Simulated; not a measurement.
Computed with DFT PBE, scalar-relativistic, plane waves, PAW. All cells share a 420 eV cutoff and Γ-centred k meshes spaced at most about 0.3 Å⁻¹ (about 0.25 or finer for metals, 2π included). No spin polarisation.

Each guess is relaxed in cell and atoms at zero pressure, on a coarse mesh first where it starts far from rest and then on a converged one. The steps can't lower the symmetry of the start, but it can rise. Energies are static (0 K, no zero-point motion).

Two unrelaxed guesses for Ca4Au:

A.

Space group Im-3m (No. 229). a = 6.170 Å, b = 6.170 Å, c = 6.170 Å, α = 90.00°, β = 90.00°, γ = 90.00°
| atom | site | symmetry | x | y | z |
| --- | --- | --- | --- | --- | --- |
| Ca | 8c | .-3m | 0.2500 | 0.2500 | 0.7500 |
| Au | 2a | m-3m | 0.0000 | 0.0000 | 0.0000 |

B.

Space group I-43m (No. 217). a = 6.432 Å, b = 6.432 Å, c = 6.432 Å, α = 90.00°, β = 90.00°, γ = 90.00°
```json
{"atom": "Ca", "site": "8c", "symmetry": ".3m", "x": "0.3153", "y": "0.6847", "z": "0.3153"}
{"atom": "Au", "site": "2a", "symmetry": "-43m", "x": "0.0000", "y": "0.0000", "z": "0.0000"}
```

Problem. Where do they end, and which end is lower?

Solution. Both fall into one structure. A: Im-3m at 23.5 Å³/atom → Im-3m at 37.0 Å³/atom; B: I-43m at 26.6 Å³/atom → Im-3m at 37.0 Å³/atom. Conventional cell: a = 7.176 Å. Around Ca lie 2 Au at 3.11 Å and 6 Ca at 3.59 Å; Au has 8 Ca at 3.11 Å.

```cif
data_structure
_symmetry_space_group_name_H-M 'Im-3m'
_symmetry_Int_Tables_number 229
_cell_length_a 7.1763
_cell_length_b 7.1763
_cell_length_c 7.1763
_cell_angle_alpha 90.000
_cell_angle_beta 90.000
_cell_angle_gamma 90.000
_cell_volume 369.57
loop_
_atom_site_label
_atom_site_type_symbol
_atom_site_symmetry_multiplicity
_atom_site_Wyckoff_symbol
_atom_site_fract_x
_atom_site_fract_y
_atom_site_fract_z
_atom_site_occupancy
Ca1 Ca 8 c 0.25000 0.25000 0.75000 1
Au1 Au 2 a 0.00000 0.00000 0.00000 1
```

Ends held by symmetry can be saddle points. This end isn't the lowest form computed: that has space group Pm-3m (No. 221) and lies 132 meV/atom below it. Spin–orbit coupling, which can matter for Au, is left out. Some types were kept out of the candidates beforehand, so the set may lack a known form.
